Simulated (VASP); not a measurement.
Crystal: AlP.

```
Al P
1.0
     3.86997    0.00000    0.00000
     0.00000    5.47297    0.00000
     0.00000    0.00000    3.94133
Al P
2 2
Direct
  0.00000 0.00000 0.00000
  0.50000 0.50000 0.50000
  0.00000 0.25000 0.50000
  0.50000 0.75000 0.00000
```

The cell was built by a generator and isn't the measured one.

Base run:

| Item | Value |
| --- | --- |
| Program | VASP 6.6.1 |
| Functional | HSE06 |
| Potentials or basis | VASP PAW PBE potentials, release 64 (Al, P) |
| Cutoff | 520 eV |
| k mesh | 5 × 4 × 5 |
| Occupations | gaussian, width 0.02 eV |
| Spin | no spin polarisation |

Its results: band gap on the k mesh 2.26 eV; pressure -1.7 GPa; largest force 0.136 eV/Å.

Q: The run is repeated on the same cell with these changes: functional from HSE06 to PBE0. What comes out?

A: Band gap on the k mesh 2.92 eV; pressure -1.8 GPa; largest force 0.137 eV/Å.

Caveats: the PAW data sets were made with another functional, which shifts forces and pressure a little.

Wall times with 4 atoms in the input: HSE06 band structure, 12 min; PBE0 band structure, 14 min. They ran on 4 MPI ranks of Intel Xeon 6975P-C (Granite Rapids). Launch command: `mpirun -np 4 vasp_std > vasp.out`. This isn't a like-for-like benchmark. The hosts were shared with other jobs.
